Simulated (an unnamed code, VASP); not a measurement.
## TlH in VASP and in the unnamed code

```
Tl H
1.0
     0.00000    2.67128    2.67128
     2.67128    0.00000    2.67128
     2.67128    2.67128    0.00000
Tl H
1 1
Direct
  0.00000 0.00000 0.00000
  0.50000 0.50000 0.50000
```

Alike in both runs: task electric field gradients; functional PBE; k mesh 15 × 15 × 15; occupations fermi-dirac, width 0.08 eV; no spin polarisation.

|  | VASP | unnamed code |
| --- | --- | --- |
| version | VASP 6.6.1 | unnamed code |
| potentials or method | VASP PAW PBE potentials, release 64 (Tl_d, H) | PAW with the unnamed code's default frozen-core files, scalar-relativistic |
| plane-wave cutoff (eV) | 520 | 420 |
| valence electrons in the cell | 14 | 14 |

|  | VASP | unnamed code | unnamed code less VASP |
| --- | --- | --- | --- |
| pressure (GPa) | -0.1 | 0.0 | +0.09 |
| Vzz of the field gradient on the site that differs most (V/Å²) | 0.0 | 0.0 | 0.00 |

The unnamed code warned: «gradients_without_spin_orbit».

Spin-orbit coupling is left out, which matters for the levels of Tl.

Run times:

|  | VASP | unnamed code |
| --- | --- | --- |
| wall time | not given | 13 s |
| run on | 1 core | 1 thread |
| processor | Intel Xeon 6975P-C (Granite Rapids) | Arm Neoverse V2 |
| launch command | `mpirun -np 1 vasp_std > vasp.out` | `dft run input.yaml --threads 1 --pin off --max-ram 2048MiB --backend cpu --events-out ev --progress --plain --runs-dir out` |

Each run was timed once on a shared host, so it is rough. A run may also have computed things that aren't shown. The unnamed code was a development build.
